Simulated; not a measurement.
Elements on the sites of an ideal bcc lattice, at a guessed lattice constant:

```
CELL_PARAMETERS angstrom
6.83705 0.00000 0.00000
0.00000 6.83705 0.00000
0.00000 0.00000 6.83705
ATOMIC_POSITIONS crystal
Al 0.00000 0.00000 0.00000
Al 0.25000 0.25000 0.25000
Al 0.75000 0.25000 0.25000
Al 0.50000 0.50000 0.50000
Cu 0.00000 0.00000 0.50000
Cu 0.50000 0.50000 0.00000
Cu 0.25000 0.75000 0.25000
Cu 0.25000 0.75000 0.75000
Zr 0.50000 0.00000 0.50000
Zr 0.00000 0.50000 0.50000
Zr 0.25000 0.25000 0.75000
Zr 0.75000 0.75000 0.75000
Sn 0.50000 0.00000 0.00000
Sn 0.00000 0.50000 0.00000
Sn 0.75000 0.75000 0.25000
Sn 0.75000 0.25000 0.75000
```

Cell and atoms were relaxed without symmetry on coarser meshes and computed once more. Computed with DFT PBE, scalar-relativistic, plane waves, PAW.

Plane waves to 420 eV, a k mesh through Γ of 5×5×6 on the computed 16-atom cell and Gaussian smearing (0.10 eV); no spin polarisation.

The relaxation ran on 2×2×2 (shifted) and then 3×3×4 k points with a smearing of 0.1 eV, from sites shaken by 0.02 Å.

What does the relaxation give?

A volume of 18.27 Å³/atom and no gap on the mesh. It lies 0.33 eV/atom below the elements' standard states (static lattices, no corrections for gases). The atoms leave their sites by 1.04 Å (root mean square) and 1.18 Å at most, and the cell stretches by up to 25.2 % at fixed volume, so the lattice hasn't survived.

```
Al Cu Zr Sn
1.0
     7.14579   -1.18285   -0.01158
    -1.18099    7.11437    0.00275
    -0.01242    0.00347    5.91277
Al Cu Zr Sn
4 4 4 4
Cartesian
  6.6207 -0.6087 0.5732
  1.8006 0.7914 2.2057
  4.4054 1.4716 0.8442
  2.4720 3.3902 3.4438
  6.7585 -0.6899 3.7770
  2.5273 3.3091 0.9110
  0.3502 5.6915 0.8355
  0.3922 5.6519 3.5643
  2.9235 6.0204 2.1936
  -0.1045 2.9872 2.2011
  2.0059 1.0003 5.1711
  4.9292 3.8983 5.1663
  2.6350 5.7251 5.2118
  0.1776 3.3330 5.2121
  5.1685 4.1283 2.2113
  4.6034 1.2851 3.7785
```

Cost: 2 runs of about 13 core-minutes in all (earlier runs that led there not counted), on Intel Xeon 6975P-C (Granite Rapids) (shared hosts).